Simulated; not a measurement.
## CsMgAsH12O10 — field gradients at the nuclei

The cell is a Materials Project structure (computed, not necessarily an observed phase), ions relaxed with PBE at fixed cell.

Space group F-43m (No. 216); a = 10.1317 Å.

```
site  Wyckoff  site symmetry       x       y       z
  Cs       4c           -43m  0.7500  0.2500  0.7500
  Mg       4a           -43m  0.0000  0.0000  0.0000
   H      48h            ..m  0.4430  0.2623  0.5570
  As       4d           -43m  0.2500  0.7500  0.2500
 O16      24f           2.mm  0.5000  0.2051  0.5000
 O22      16e            .3m  0.6525  0.3475  0.3475
```

One atom of each set is listed; the run and its k-mesh use a cell of 25 atoms with edges of 7.16, 7.16, 7.16 Å.

Computed with an electronic-structure code: DFT, r2SCAN, plane waves and PAW, scalar-relativistic, 500 eV cutoff, Γ-centred 4×4×4 k-points, Fermi–Dirac smearing 0.02 eV.

C_Q = eQV_zz/h, which is 24.18 MHz for Q = 1 b and V_zz = 10²¹ V/m²; η = (V_xx − V_yy)/V_zz.

¹³³Cs: I = 7/2, Q = -3.430 mb; Mg-25: I = 5/2, Q = 199.4 mb; 2H: I = 1, Q = 2.858 mb; ⁷⁵As: I = 3/2, Q = 311.0 mb; ¹⁷O: I = 5/2, Q = -25.58 mb. Quadrupole moments are those of Pyykkö's year-2017 table.

Question: What field gradients does the calculation give at each kind of site?

Answer: 

| site | atoms | first shell | V_xx, V_yy, V_zz (10²¹ V/m²) | η | C_Q (MHz) |
| --- | --- | --- | --- | --- | --- |
| Cs | 1 | 24 O at 3.61–4.31 Å | 0.00, 0.00, 0.00 | – | 0 |
| Mg | 1 | 6 O at 2.08 Å | 0.00, 0.00, 0.00 | – | 0 |
| H | 12 | 1 O at 1.00 Å; also 1 O at 1.62 Å | -1.10, -1.54, 2.64 | 0.17 | 0.183 |
| As | 1 | 4 O at 1.71 Å | 0.00, 0.00, 0.00 | – | 0 |
| O16 | 6 | 2 H at 1.00 Å, 1 Mg at 2.08 Å | 1.48, 11.03, -12.51 | 0.76 | 7.74 |
| O22 | 4 | 1 As at 1.71 Å; also 3 H at 1.62 Å | -6.39, -6.39, 12.78 | 0.00 | -7.90 |

An axis of threefold or higher order runs through O22, so V_zz lies along it and η is zero. Cs, Mg and As sit on a cubic site, where every gradient vanishes. At H V_zz points along its bond to O (within 1°).

The largest force is 0.7 eV/Å, so the atoms aren't at the calculated equilibrium and relaxing them would move these values. The lattice is static: at room temperature water may turn and average the couplings of its hydrogen.

The run behind this (25 atoms in its input) needed 43 s on one thread of Intel Xeon Platinum 8259CL (Skylake/Cascade Lake). Launch command: `dft run input.yaml --threads 1 --pin off --max-ram 2560MiB --backend cpu --events-out ev --progress --plain --runs-dir out`. The host was shared with other jobs. The program was a development build.
